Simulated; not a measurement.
InAs (wurtzite): gap against strain (epitaxial in the xy plane)

InAs (wurtzite), relaxed with r2SCAN in a PAW code, then strained (epitaxial in the xy plane; changes of length per length, axes as in the cell below) with the atoms relaxed again within the symmetry that is left. It is hexagonal, P6_3mc (No. 186); conventional cell a = 4.312 Å, c = 7.079 Å, 28.50 Å³ an atom. In has 4 As at 2.64–2.65 Å; As has 4 In at 2.64–2.65 Å. No spin polarisation and no zero-point or thermal motion; the cell was built from a prototype and may be hypothetical.

```yaml
crystal:
  lattice:
    - [4.31206, 0.00000, 0.00000]
    - [-2.15603, 3.73435, 0.00000]
    - [0.00000, 0.00000, 7.07917]
  atoms:
    - { symbol: In, position: [0.33333, 0.66667, 0.00023] }
    - { symbol: In, position: [0.66667, 0.33333, 0.50023] }
    - { symbol: As, position: [0.33333, 0.66667, 0.37477] }
    - { symbol: As, position: [0.66667, 0.33333, 0.87477] }
```

Gaps are the least over each mesh (HSE06 6×6×4 when unstrained) and the special points, which keep their unstrained names.

| strain (%) | free normal strain (%) | gap, HSE06 (eV) | edges, HSE06 |
| --- | --- | --- | --- |
| -4.0 | +2.27 | 0.401 | Γ |
| -2.5 | +1.37 | 0.450 | Γ |
| 0.0 | 0.00 | 0.398 | Γ |
| +5.0 | -2.36 | 0.065 | Γ–K (0.07) → Γ |

Question: Estimate the row for a strain of -2.0 %.

Answer:

| strain (%) | free normal strain (%) | gap, HSE06 (eV) | edges, HSE06 |
| --- | --- | --- | --- |
| -2.0 | +1.06 | 0.452 | Γ |

Between zero and the nearest strains the slope of the HSE06 gap against strain is -0.027 eV per percent for negative and -0.067 for positive strain.

Spin-orbit coupling is left out, which matters wherever the heavy atoms make up the band edges.

Where an edge lies off the special points, it is a point of the mesh or the k point where a search put PBE's edge or least direct gap, reused for the other functionals, whose own edges may lie a little apart.

Gaps or overlaps of about a tenth of an eV are at the limit of these meshes: between the points read a gap can be smaller or closed.

The meshes of the hybrids are coarse, so their gaps aren't converged to the digits shown.

Cost: 5 timed runs behind this (HSE06 single point; inputs of 4 atoms) took 1.7 to 8.1 min of wall time each (median 5 min), on 2 to 4 threads of various AMD EPYC, Arm Neoverse and Intel Xeon processors. Launch command of the longest: `dft run input.yaml --threads 2 --pin off --max-ram 2211MiB --backend cpu --events-out ev --progress --plain --runs-dir out`. The hosts were shared with other jobs. The program was a development build.
